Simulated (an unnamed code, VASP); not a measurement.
# Two plane-wave programs on Te2Pt

```
CELL_PARAMETERS angstrom
3.73823 0.00000 0.00000
-1.86911 3.23740 0.00000
0.00000 0.00000 32.00000
ATOMIC_POSITIONS crystal
Pt 0.00000 0.00000 0.50000
Te 0.33333 0.66667 0.54954
Te 0.66667 0.33333 0.45046
```

The cell was built by a generator and needn't be a form met in nature.

Alike in both runs: task single point; functional PBE; dispersion D3(BJ); k mesh 6 × 6 × 1; occupations gaussian, width 0.1 eV; no spin polarisation.

|  | VASP | unnamed code |
| --- | --- | --- |
| version | VASP 6.6.1 | unnamed code |
| potentials or method | VASP PAW PBE potentials, release 64 (Pt, Te) | scalar-relativistic, plane waves, PAW |
| plane-wave cutoff (eV) | 520 | 420 |
| valence electrons in the cell | 22 | 50 |

VASP gave:

```
gap on the k mesh at the Fermi level (eV)  : none
rms of the force components (eV/Å)         : 0.155
work function, face that differs most (eV) : 4.01
```

Question: What did the unnamed code give for the same quantities?

Answer: gap on the k mesh at the Fermi level (eV): none; rms of the force components (eV/Å): 0.145; work function, face that differs most (eV): 4.00.

Atom by atom the forces differ by 0.011 eV/Å (rms over components). A gap of «none» marks a metal or a gap that the smearing closes. With one functional, cell and mesh, what is left measures potentials, basis and numerics. The two sets of potentials don't hold the same shells in valence.

The runs have no spin-orbit coupling, so splittings on Pt, Te are missing.
